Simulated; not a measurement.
**How an unstable Li3P2 structure lowers its energy**

The calculation used DFT PBE, scalar-relativistic, plane waves, PAW. All cells share a 420 eV cutoff and Γ-centred k meshes spaced at most 0.3 Å⁻¹ (0.19 for metals, 2π included).

The start was the anti-A-type sesquioxide type (P-3m1, No. 164), relaxed within its symmetry. A cell of 5 atoms (1 times the primitive one) was then disturbed at random, relaxed without symmetry and relaxed once more on a fine mesh. The k mesh leaves about 4 meV/atom of noise in metals.

Before:

```
Li P
1.0
     4.20657    0.00000    0.00000
    -2.10329    3.64300    0.00000
     0.00000    0.00000    5.14166
Li P
3 2
Direct
  0.00000 0.00000 0.00000
  0.33333 0.66667 0.68430
  0.66667 0.33333 0.31570
  0.33333 0.66667 0.19889
  0.66667 0.33333 0.80111
```

After:

Space group Cm (No. 8). a = 8.061 Å, b = 4.273 Å, c = 5.086 Å, α = 90.00°, β = 108.38°, γ = 90.00°
```tsv
atom	site	symmetry	x	y	z
Li	2a	m	0.0347	0.0000	0.9165
Li	2a	m	0.1738	0.5000	0.7281
Li	2a	m	0.3202	0.0000	0.3202
P	2a	m	0.1024	0.5000	0.1982
P	2a	m	0.3661	0.0000	0.8370
```

Q: Is this a distortion of the same structure or a reconstruction, and what lowers the energy?

A: A reconstruction, from P-3m1 (No. 164) to Cm (No. 8). Each Li has on average 3.3 Li contacts in place of 6, shorter on average (2.97 → 2.74 Å); P–P bonds form, at 2.19 Å.

Q: What does it gain?

A: 281 meV/atom, with the volume going from 15.76 to 16.62 Å³/atom. Against the elements the energy goes from -0.23 to -0.51 eV/atom.

Cost: 4 runs of about 5.9 core-minutes in all, on Intel Xeon Platinum 8488C (Sapphire Rapids) (shared hosts).